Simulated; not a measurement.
Here is a calculation.

Contents of input.yaml:

```yaml
crystal:
  lattice:
    - [0.0, 2.07968, 2.07968]
    - [2.07968, 0.0, 2.07968]
    - [2.07968, 2.07968, 0.0]
  atoms:
    - { symbol: Cr, position: [0.5, 0.5, 0.5], spin: 3.0 }
    - { symbol: B, position: [0.0, 0.0, 0.0] }
hamiltonian:
  xc: r2scan
  pseudopotentials: { kind: paw }
magnetization:
  spin_polarized: true
kpoints:
  mp_grid: { grid: [11, 11, 11] }
  band_path:
    path:
      - [[0.0, 0.0, 0.0], [0.5, 0.0, 0.5], [0.5, 0.25, 0.75], [0.375, 0.375, 0.75], [0.0, 0.0, 0.0], [0.5, 0.5, 0.5], [0.625, 0.25, 0.625], [0.5, 0.25, 0.75], [0.5, 0.5, 0.5], [0.375, 0.375, 0.75]]
      - [[0.625, 0.25, 0.625], [0.5, 0.0, 0.5]]
    npoints: 14
scf:
  occupations: { method: fermi_dirac, width: 0.05 }
  n_extra_bands: 6
output:
  forces: true
  stress: true
  eigenvalues: true
  fatbands: true
  write_density: true
  write_potential: true
  elf: true
  volumetric_format: npy
```

Potentials or basis: built-in PAW.

The run is started by

```bash
$ dft run input.yaml --threads 2 --pin off --max-ram 5632MiB --backend cpu --events-out ev --progress --plain --runs-dir out
```

**Question.** Predict the site moments.

**Answer.** Cr +0.63; B -0.08 μB.

**Question.** Predict the net moment.

**Answer.** 0.61 μB per cell.

**Question.** Predict the band gap on the k mesh.

**Answer.** None (metal or under the smearing width).

Levels at the corners of the path, in eV from the Fermi level:
Spin up:
```tsv
point	band 4	band 5	band 6	band 7	band 8	band 9	band 10	band 11	band 12	band 13
Γ	-45.32	-12.57	-1.67	-1.67	-1.67	-0.90	-0.90	4.65	4.65	4.65
X	-45.42	-8.34	-4.46	-3.66	-0.06	0.68	0.68	1.12	1.12	4.62
W	-45.42	-7.48	-4.35	-4.35	-3.34	0.68	1.46	1.46	3.46	4.19
K	-45.39	-7.64	-4.69	-4.46	-2.40	0.38	0.53	1.60	4.31	4.77
Γ	-45.32	-12.57	-1.67	-1.67	-1.67	-0.90	-0.90	4.65	4.65	4.65
L	-45.35	-7.26	-7.00	-3.78	-3.78	0.23	0.23	2.14	9.17	9.17
U	-45.39	-7.64	-4.69	-4.46	-2.40	0.38	0.53	1.60	4.31	4.77
W	-45.42	-7.48	-4.35	-4.35	-3.34	0.68	1.46	1.46	3.46	4.19
L	-45.35	-7.26	-7.00	-3.78	-3.78	0.23	0.23	2.14	9.17	9.17
K	-45.39	-7.64	-4.69	-4.46	-2.40	0.38	0.53	1.60	4.31	4.77
U	-45.39	-7.64	-4.69	-4.46	-2.40	0.38	0.53	1.60	4.31	4.77
X	-45.42	-8.34	-4.46	-3.66	-0.06	0.68	0.68	1.12	1.12	4.62
```
Spin down:
```tsv
point	band 5	band 6	band 7	band 8	band 9	band 10	band 11	band 12
Γ	-12.66	-0.68	-0.68	-0.68	-0.30	-0.30	4.40	4.40
X	-8.36	-4.52	-2.90	0.58	0.99	0.99	1.86	1.86
W	-7.50	-4.10	-4.10	-3.13	1.86	2.18	2.18	3.87
K	-7.66	-4.36	-4.35	-2.12	1.08	1.53	2.58	4.80
Γ	-12.66	-0.68	-0.68	-0.68	-0.30	-0.30	4.40	4.40
L	-7.15	-7.09	-3.45	-3.45	1.30	1.30	3.06	9.36
U	-7.66	-4.36	-4.35	-2.12	1.08	1.53	2.58	4.80
W	-7.50	-4.10	-4.10	-3.13	1.86	2.18	2.18	3.87
L	-7.15	-7.09	-3.45	-3.45	1.30	1.30	3.06	9.36
K	-7.66	-4.36	-4.35	-2.12	1.08	1.53	2.58	4.80
U	-7.66	-4.36	-4.35	-2.12	1.08	1.53	2.58	4.80
X	-8.36	-4.52	-2.90	0.58	0.99	0.99	1.86	1.86
```

Caveat: the magnetic or orbital state may not be the lowest; a cell with one magnetic atom can't hold antiferromagnetic order, which such compounds often take.

Cost: the r2SCAN band structure behind this (2 atoms in its input) took 10 s of wall time on 2 threads of Arm Neoverse V1, with a peak memory of 0.35 GiB. The host was shared, and the program was a development build.
